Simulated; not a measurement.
All numbers below come from DFT PBE, scalar-relativistic, plane waves, PAW. Several structures of Ge₂Sb₂Se were relaxed, and the powder pattern of one of them was computed from 10° to 70° in 2θ (λ = 1.5406 Å; lines under 1 % are left out).

Cu Kα1 powder pattern (kinematic, no thermal factors).
2θ (°) (relative intensity): 10.54 (3), 21.17 (5), 23.06 (33), 25.42 (65), 31.50 (100), 31.98 (23), 39.80 (32), 40.52 (79), 43.10 (2), 46.15 (4), 47.14 (5), 48.44 (11), 49.44 (16), 52.21 (24), 52.53 (33), 58.10 (11), 60.10 (10), 60.64 (5), 63.87 (4), 64.94 (9), 65.77 (7), 66.87 (6), 68.10 (21)

**Question.** Which structure gives it?
A.

Space group P-3m1 (No. 164). a = 4.274 Å, b = 4.274 Å, c = 9.605 Å, α = 90.00°, β = 90.00°, γ = 120.00°
| atom | site | symmetry | x | y | z |
| --- | --- | --- | --- | --- | --- |
| Ge | 2c | 3m. | 0.0000 | 0.0000 | 0.2500 |
| Sb | 2d | 3m. | 0.3333 | 0.6667 | 0.1200 |
| Se | 1b | -3m. | 0.0000 | 0.0000 | 0.5000 |

B.

Space group Cmmm (No. 65). a = 3.786 Å, b = 18.866 Å, c = 3.388 Å, α = 90.00°, β = 90.00°, γ = 90.00°
| atom | site | symmetry | x | y | z |
| --- | --- | --- | --- | --- | --- |
| Ge | 4j | m2m | 0.0000 | 0.4206 | 0.5000 |
| Sb | 4i | m2m | 0.0000 | 0.1899 | 0.0000 |
| Se | 2a | mmm | 0.0000 | 0.0000 | 0.0000 |

C.

Space group P-6m2 (No. 187). a = 4.449 Å, b = 4.449 Å, c = 8.388 Å, α = 90.00°, β = 90.00°, γ = 120.00°
```tsv
atom	site	symmetry	x	y	z
Ge	1b	-6m2	0.0000	0.0000	0.5000
Ge	1c	-6m2	0.3333	0.6667	0.0000
Sb	2i	3m.	0.6667	0.3333	0.3253
Se	1a	-6m2	0.0000	0.0000	0.0000
```

**Answer.** C. Its strongest line, at 2θ = 31.50°, has d = λ/(2 sin θ) = 2.837 Å and is the (1 0 2) reflection of the conventional P-6m2 cell with a = 4.449 Å, c = 8.388 Å. The others have their strongest lines at 25.8° (A); 33.5° (B).

The cells needn't be stable.
